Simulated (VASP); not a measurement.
# GeH₄, molecular dynamics at constant energy: which settings are enough?

GeH₄, molecule in box, 5 atoms in the cell. PBE, molecular dynamics; PAW potentials Ge_d, H (PBE set). VASP 6.6.1.

Wanted: spread of the conserved energy within 0.5 meV/atom.

Ensemble: NVE; Starting temperature (K): 300; Hydrogen mass (amu): natural.

POSCAR:
```
GeH4
1.0
   12.0000000000      0.0000000000      0.0000000000
    0.0000000000     12.0000000000      0.0000000000
    0.0000000000      0.0000000000     12.0000000000
Ge H
1 4
Direct
    0.5048708300      0.4726291700      0.5210166700
    0.6005375000      0.4095958300      0.5777333300
    0.4016291700      0.4701208300      0.5963666700
    0.4774291700      0.4168625000      0.4093000000
    0.5398458300      0.5939041700      0.5006750000
```

## Time step (fs)

| Time step (fs) | Spread of the conserved energy (meV/atom) | Time (s) |
|---|---|---|
| 3 | 1.58 | 41 |
| 2 | 0.61 | 53 |
| 1.5 | 0.35 | 59 |
| 1 | 0.16 | 58 |
| 0.75 | 0.09 | 67 |
| 0.5 | 0.04 | 116 |
| 0.25 (reference) | 0.01 | 180 |

Chosen: 1.5, the loosest value from which every tighter one stays within the tolerance.

## All choices together

| Input | Spread of the conserved energy (meV/atom) | Time (s) |
|---|---|---|
| chosen settings | 0.35 | 59 |
| reference settings throughout | 0.01 | 180 |

The tolerance is met.

## The input

INCAR:
```
SYSTEM = GeH4
GGA = PE ; PREC = Normal
ENCUT = 310 ; EDIFF = 1E-6
NELMIN = 4 ; NELM = 60
ALGO = Normal ; LREAL = Auto
LASPH = .True. ; ISMEAR = 0
SIGMA = 0.05 ; ISYM = 0
LWAVE = .False. ; LCHARG = .False.
IBRION = 0 ; NSW = 27
POTIM = 1.5 ; TEBEG = 300
MDALGO = 1 ; ANDERSEN_PROB = 0.0
ISIF = 0 ; RANDOM_SEED = 455627 0 0
NCORE = 4
```

KPOINTS:
```
k-points
0
Gamma
  1 1 1
```

Commands:
```
cat potpaw_PBE.64/Ge_d/POTCAR potpaw_PBE.64/H/POTCAR > POTCAR
mpirun -np 4 vasp_gam > vasp.out
```

Limits: 40 fs of 5 atoms are too short for converged averages; so short a run can't show a slow drift of the energy.

The chosen input took VASP 6.6.1 59 s on 4 cores (Intel Xeon 6975P-C (Granite Rapids)), a shared host.

## An input that fails: time step far too long

It runs to its end, but against the unchanged starting input it is off by 48.42 meV/atom in the spread of the conserved energy.

Changes against the starting input:
```
- NSW = 80
- POTIM = 0.5
+ NSW = 20
+ POTIM = 5
```
